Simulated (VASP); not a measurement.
# From VASP inputs to the unnamed code: RbPbCl3 (strained cubic perovskite)

INCAR

```
ENCUT = 520
LCHARG = .FALSE.
ISMEAR = 0
LWAVE = .FALSE.
LREAL = .FALSE.
ALGO = Normal
ISIF = 2
IBRION = -1
METAGGA = R2SCAN
NSW = 0
LASPH = .TRUE.
NELM = 120
EDIFF = 1E-7
SIGMA = 0.01
PREC = Accurate
NBANDS = 30
```

KPOINTS

```
KPOINTS created by Atomic Simulation Environment
0
Gamma
4 4 4
0 0 0
```

KPOINTS_OPT

```
special points
4
Reciprocal
0.0000000000 0.0000000000 0.0000000000 1
0.0000000000 0.5000000000 0.0000000000 1
0.5000000000 0.5000000000 0.0000000000 1
0.5000000000 0.5000000000 0.5000000000 1
```

POSCAR

```
Rb Pb Cl
 1.0000000000000000
     5.6013834617000002    0.0000000000000000    0.0000000000000000
     0.0000000000000000    5.6013834617000002    0.0000000000000000
     0.0000000000000000    0.0000000000000000    5.6013834617000002
 Rb  Pb  Cl
   1   1   3
Cartesian
  0.0000000000000000  0.0000000000000000  0.0000000000000000
  2.8006917308500001  2.8006917308500001  2.8006917308500001
  2.8006917308500001  2.8006917308500001  0.0000000000000000
  2.8006917308500001  0.0000000000000000  2.8006917308500001
  0.0000000000000000  2.8006917308500001  2.8006917308500001
```

VASP ran with the recommended PBE PAW datasets (44 valence electrons in the cell).

**Question.** Write an unnamed-code input for this cell and level of theory.

**Answer.** 

```yaml
crystal:
  lattice:
    - [5.6013834617, 0.0, 0.0]
    - [0.0, 5.6013834617, 0.0]
    - [0.0, 0.0, 5.6013834617]
  atoms:
    - { symbol: Rb, position: [0.0, 0.0, 0.0] }
    - { symbol: Pb, position: [0.5, 0.5, 0.5] }
    - { symbol: Cl, position: [0.5, 0.5, 0.0] }
    - { symbol: Cl, position: [0.5, 0.0, 0.5] }
    - { symbol: Cl, position: [0.0, 0.5, 0.5] }
kpoints:
  mp_grid: { grid: [4, 4, 4] }
  band_path:
    path: [[0.0, 0.0, 0.0], [0.0, 0.5, 0.0], [0.5, 0.5, 0.0], [0.5, 0.5, 0.5]]
    npoints: 1
hamiltonian:
  xc: r2scan
scf:
  occupations: { method: fixed }
  n_extra_bands: 5
output:
  forces: true
  stress: true
  eigenvalues: true
```

Other inputs would serve too.

```json
{"": "gap between bands v and c", "VASP": "2.34 eV", "unnamed code": "2.32 eV"}
{"": "least direct gap", "VASP": "2.34 eV", "unnamed code": "2.32 eV"}
{"": "pressure", "VASP": "0.8 GPa", "unnamed code": "0.8 GPa"}
```

Datasets and cutoffs are each program's own. VASP's cell holds 44 valence electrons and the unnamed code's 44. The unnamed code's stress includes a Pulay correction; VASP's doesn't.

The r2SCAN single point behind this (5 atoms in its input) needed 2.7 min of wall time on one MPI rank of Intel Xeon Platinum 8488C. Launch command: `mpirun -np 1 vasp_std`. The host was shared with other jobs, which can slow a run.
